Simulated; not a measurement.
Relaxed sheet of NbSeS (a trial structure of the 1T type), cell area A = 9.957 Å²:

```
Nb S Se
1.0
     3.39071    0.00000    0.00000
    -1.69535    2.93644    0.00000
     0.00000    0.00000   32.00000
Nb S Se
1 1 1
Direct
  0.00000 0.00000 0.50225
  0.33333 0.66667 0.54932
  0.66667 0.33333 0.44844
```

These are results of an electronic-structure code, DFT PBE+D3(BJ), scalar-relativistic, plane waves, PAW, not measurements. Cutoff 420 eV; k points 15×15×1 on the computed 3-atom cell (Γ-centred); Gaussian smearing, width 0.10 eV; no spin polarisation. The sheet is isolated along c (Coulomb cut-off).

Under strain along x with y held, atoms relaxed, stress positive in compression; ΔE is the free energy at this smearing, of which the stress is the derivative:

| strain (%) | σxx (N/m) | σyy (N/m) | ΔE (meV/cell) | thickness (Å) |
| --- | --- | --- | --- | --- |
| -2 | 1.782 | 0.415 | 10.73 | 3.258 |
| +2 | -1.566 | -0.338 | 9.75 | 3.197 |

Q: Which in-plane elastic constants follow from the stresses?

A: Central differences over Δε = 0.04 give C11 = 83.7 N/m from the stress along the strain and C12 = 18.8 N/m from the stress across it. The sheet is hexagonal, so C22 = C11: Poisson's ratio is C12/C11 = 0.22, Young's modulus (C11² − C12²)/C11 = 79 N/m and the shear modulus (C11 − C12)/2 = 32.4 N/m.

Q: Do the energies agree?

A: The second difference [ΔE(−ε) + ΔE(+ε)]/(A·ε²) = (10.73 + 9.75) meV/(9.957 Å² × 0.0004) × 16.02 N/m per eV/Å² = 82.4 N/m should equal C11 = 83.7 N/m; they differ by 1.6 %, so the two routes agree. The stress in compression and in tension differ in size because of the third-order constants.

Q: The unstrained thickness between the outer atoms is 3.228 Å. How does it respond?

A: d ln t/dε = (3.197 − 3.258)/(3.228 × 0.04) = -0.47: the sheet thins as it is stretched, as its bonds turn towards the plane.

Spin polarisation was left out, and a magnetic state may lie lower.

Wall times with 3 atoms in the input, where recorded: PBE+D3(BJ) cell relaxation, 1.7 min; PBE+D3(BJ) relaxation (3 runs), 2.5 to 3.3 min each. They ran on one thread (processor not recorded). The times give a sense of scale, and aren't a controlled comparison. The program was a development build.
